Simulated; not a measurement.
The cell was built from the CdI2 type and relaxed in the same program, and has space group P-3m1; it needn't be a known or the stable phase.

GeF2: DFT, PBE, all-electron LAPW, scalar-relativistic.

Command: `dft run input.yaml --threads 1 --pin off --max-ram 3072MiB --backend cpu --events-out ev --progress --plain --runs-dir out` The run took about 100 s on 1 thread of a shared machine.

```yaml
crystal:
  lattice:
    - [3.5929563417, 0.0, 0.0]
    - [-1.7964781709, 3.1115914666, 0.0]
    - [0.0, 0.0, 5.0516254692]
  atoms:
    - { symbol: Ge, position: [0.0, 0.0, 0.0] }
    - { symbol: F, position: [0.3333333333, 0.6666666667, 0.1933446825] }
    - { symbol: F, position: [0.6666666667, 0.3333333333, 0.8066553175] }
kpoints:
  mp_grid: { grid: [16, 16, 9] }
  band_path:
    path:
      - [0.0, 0.0, 0.0]
      - [0.5, 0.0, 0.0]
      - [0.3333333333, 0.3333333333, 0.0]
      - [0.0, 0.0, 0.0]
      - [0.0, 0.0, 0.5]
      - [0.5, 0.0, 0.5]
      - [0.3333333333, 0.3333333333, 0.5]
      - [0.0, 0.0, 0.5]
      - [0.5, 0.0, 0.5]
    npoints: 14
scf:
  occupations: { method: fermi_dirac, width: 0.05 }
hamiltonian:
  xc: pbe
  pseudopotentials: { kind: all_electron, lapw: { basis_error: 0.0005 } }
output:
  forces: true
  stress: true
  eigenvalues: true
  populations: true
  dos: { projected: true, de: 0.2, e_range: [-14, 8] }
```

Output:

```
Ge: projections on atomic orbitals take those of the free atom 1s2 2s2 2p6 3s2 3p6 3d10 4s2 4p2, of charge +0.00 (hamiltonian.pseudopotentials.projection_atoms)
F: projections on atomic orbitals take those of the free atom 1s2 2s2 2p5, of charge +0.00 (hamiltonian.pseudopotentials.projection_atoms)
LAPW: plane waves up to 9.395 Å⁻¹, error target 5.0e-4 eV per atom; small_component_spin mean_spin; F in spheres of 1.060 Å, 7 of its electrons in bands, Dirac shells []; Ge in spheres of 1.233 Å, 22 of its electrons in bands, Dirac shells []
Engine: dft
Pseudopotentials: kind: all_electron
Pseudopotential: Ge, LAPW, valence charge 22, Koelling and Harmon's equation, gaussian nucleus
Pseudopotential: F, LAPW, valence charge 7, Koelling and Harmon's equation, gaussian nucleus
Functional definition: PBE
  parameter kappa = 0.804
  parameter beta = 0.06672455060314922
  exchange = pbe_x(kappa = kappa, mu = beta*pi^2/3)
  correlation = pbe_c(beta = beta)
Crystal: 3 atoms, lattice volume = 56.476 Å³
Basis set: ecut = 336.3180172422765 eV, 807 PW (Γ), exchange–correlation at level 2
Bands: 22, of which v1, the nominal top of the filled ones, is band 18 counted from 1 (17 counted from 0)
Symmetry: 12 space group operations
Space group: P-3m1 (ITA 164), of the structure as read, at distance tolerance 3.8e-5 Å
k-points: 234 of 2304
Non-local potential: Ge, projectors of the file, none
Non-local potential: F, projectors of the file, none
Initial density: superposition of atomic densities (chi_scale 0.1, normalization cell, long waves kept (reshape's long-wave potential 0.37 eV rms))
Initial wavefunctions: plane waves of lowest kinetic energy (no species holds an atomic orbital)
Functional: x = pbe(κ = 0.804, μ = 0.2195149727645171), c = pbe(β = 0.06672455060314922)
iter 1 solved again at ethr=6.79e-3 eV; its pass at ethr=1.00e-1 eV (dr2=2.45e0 eV) is discarded
SCF iter   1: F=—  HF=-62555.641161 eV  |F-HF|=—  |Δ(HF+E_count)|=         —  Δρ=5.46e-2  dr2=2.44e0  ethr=6.79e-3  ⟨swp⟩=2.0  Hψ=33207  notcnv=0
preconditioner: auto → Resta (q_TF=auto, 2.531 Å⁻¹)  ε∞=2.6  [insulator: Δε(μ)=3.458 eV  Ē_g=20.373 eV  σ=0.050 eV  W_gap=1.00  n_scr=22 (ndim 8)  ℏωp=26.1 eV  f_vac=0.296  D(μ)=0.00/eV (n_scr^D=0)  ε∞_Penn≈2.6]
iter 2 solved again at ethr=1.05e-4 eV; its pass at ethr=6.79e-3 eV (dr2=3.77e-2 eV) is discarded
SCF iter   2: F=—  HF=-62554.165399 eV  |F-HF|=—  |Δ(HF+E_count)|=    1.48e0  Δρ=9.39e-3  dr2=3.76e-2  ethr=1.05e-4  ⟨swp⟩=2.0  Hψ=27938  notcnv=0
SCF iter   3: F=—  HF=-62553.912677 eV  |F-HF|=—  |Δ(HF+E_count)|=   2.53e-1  Δρ=1.50e-2  dr2=2.09e-1  ethr=1.04e-4  ⟨swp⟩=3.0  Hψ=17782  notcnv=0
SCF iter   4: F=—  HF=-62553.889996 eV  |F-HF|=—  |Δ(HF+E_count)|=         —  Δρ=2.31e-3  dr2=2.11e-3  ethr=1.04e-4  ⟨swp⟩=3.0  Hψ=17313  notcnv=0
the basis was enlarged: its passes take 61.8 KiB over the memory plan, 1 of 1 planned eigensolver slots
SCF iter   5: F=—  HF=-62553.887347 eV  |F-HF|=—  |Δ(HF+E_count)|=   2.65e-3  Δρ=8.10e-4  dr2=2.41e-4  ethr=5.85e-6  ⟨swp⟩=3.0  Hψ=16886  notcnv=0
SCF iter   6: F=—  HF=-62553.886023 eV  |F-HF|=—  |Δ(HF+E_count)|=   1.32e-3  Δρ=7.71e-4  dr2=5.39e-4  ethr=6.69e-7  ⟨swp⟩=3.0  Hψ=16858  notcnv=0
SCF iter   7: F=—  HF=-62553.885881 eV  |F-HF|=—  |Δ(HF+E_count)|=   1.42e-4  Δρ=9.24e-5  dr2=8.09e-6  ethr=6.69e-7  ⟨swp⟩=3.0  Hψ=16230  notcnv=0
SCF iter   8: F=—  HF=-62553.885896 eV  |F-HF|=—  |Δ(HF+E_count)|=   1.48e-5  Δρ=1.61e-5  dr2=2.49e-7  ethr=2.25e-8  ⟨swp⟩=3.0  Hψ=16057  notcnv=0
SCF iter   9: F=-62553.885896 eV  HF=-62553.885896 eV  |F-HF|=1.80e-9  |Δ(HF+E_count)|=   5.42e-7  Δρ=2.28e-6  dr2=3.94e-9  ethr=6.93e-10  ⟨swp⟩=3.0  Hψ=16297  notcnv=0
SCF 1 converged in 9 iterations: F = -62553.885896 eV  dr2 = 3.94e-9
NSCF: frozen V_eff on 113 k-points
SCF converged after 9 iterations
Free energy (F): -62553.885896 eV
Harris-Foulkes:  -62553.885896 eV  (|F-HF|=1.80e-9)
Internal energy: -62553.885896 eV  (E = F + TS)
E sigma→0 (E₀):  -62553.885896 eV
Fermi energy:    3.729786 eV
--- Per-component energies (eV) ---
  E_band       = -1273.828882
  E_kinetic    = 63747.497580
  E_xc         = -2733.686636
  E_electrostatic = -123567.696841  (all electrons and nuclei)
  E_smearing   = -0.000000  (= −TS)
  E_closure    = 0.000000  (closes the sum)
  E_atoms      = -62540.164013  (free atoms, spherical and without spin; not in F)
  Σ components = -62553.885896   (vs F -62553.885896, Δ=0.00e0)
  Basis errors (estimates in eV, not in F): energy 2.4e-4 per atom: plane waves 2.2e-4 (1.3e-4 summed), levels above the bands 3.1e-78, relativity 1.4e-8, radial functions 1.7e-5, core shells 8.0e-8; eigenvalues (radial functions only) 6.9e-7; not estimated: angular momenta, meshes, grids; target (lapw.basis_error) 5.0e-4; muffin-tin radii F 1.060 Å, Ge 1.233 Å
--- Forces (eV/Å), atoms counted from 1 ---
  atom   1  Ge     0.00000000     0.00000000    -0.00000000
  atom   2  F     -0.00000000     0.00000000     0.00274251
  atom   3  F     -0.00000000    -0.00000000    -0.00274251
  max |Σ_I F_I| component: 1.39e-17 eV/Å
--- Stress (GPa, compression-positive) ---
        0.021157      -0.000000      -0.000000
       -0.000000       0.021157       0.000000
       -0.000000       0.000000       0.055943
  P = ⅓ Tr σ = 0.0328 GPa (0.328 kbar)
--- Band table (eV; the first three rows and the last of 234) ---
  k-point 0: bands = ["-160.4694", "-107.6199", "-107.5953", "-107.5953", "-21.3821", "-21.3442", "-21.3442", "-21.3358", "-21.3358", "-19.6884", "-19.1677", "-3.8392", "-1.0037", "-1.0037", "-0.8892", "-0.8892", "-0.0913", "0.2415", "5.4890", "8.8422", "8.8422", "10.1069"]
  k-point 1: bands = ["-160.4694", "-107.6199", "-107.5953", "-107.5953", "-21.3820", "-21.3442", "-21.3442", "-21.3358", "-21.3358", "-19.6861", "-19.1701", "-3.8388", "-1.0017", "-1.0017", "-0.8905", "-0.8905", "-0.1729", "0.3359", "5.4069", "8.8411", "8.8411", "10.3103"]
  k-point 2: bands = ["-160.4694", "-107.6199", "-107.5953", "-107.5953", "-21.3820", "-21.3442", "-21.3442", "-21.3358", "-21.3358", "-19.6803", "-19.1763", "-3.8378", "-0.9963", "-0.9963", "-0.8943", "-0.8943", "-0.3029", "0.4994", "5.2132", "8.8383", "8.8383", "10.8582"]
  k-point 233: bands = ["-160.4694", "-107.6199", "-107.5953", "-107.5953", "-21.4080", "-21.3911", "-21.3522", "-21.3384", "-21.3358", "-19.2653", "-19.2071", "-4.9071", "-2.2440", "-2.1992", "-1.3321", "-0.2230", "-0.1936", "2.4247", "7.2423", "8.0025", "8.3792", "12.7066"]
--- Löwdin populations: 3 sites ---
  site symbol       q [e]
     0     Ge     30.9729
     1      F      9.4725
     2      F      9.4725
  spilling = 0.001643 (of n_electrons = 50.000000)
```

populations.tsv:

```
# site	symbol	l	j	q
# orbitals = lowdin
# n_electrons = 50.000000
# spilling = 0.001643
# projection_atom_Ge: 1s2 2s2 2p6 3s2 3p6 3d10 4s2 4p2
# projection_atom_F: 1s2 2s2 2p5
0	Ge	0_1S	-	1.999999
0	Ge	0_2S	-	1.999949
0	Ge	0_3S	-	1.998824
0	Ge	0_4S	-	1.950317
0	Ge	1_2P	-	5.999999
0	Ge	1_3P	-	5.999547
0	Ge	1_4P	-	1.024560
0	Ge	2_3D	-	9.999679
1	F	0_1S	-	1.999417
1	F	0_2S	-	1.912506
1	F	1_2P	-	5.560563
2	F	0_1S	-	1.999417
2	F	0_2S	-	1.912506
2	F	1_2P	-	5.560563
```
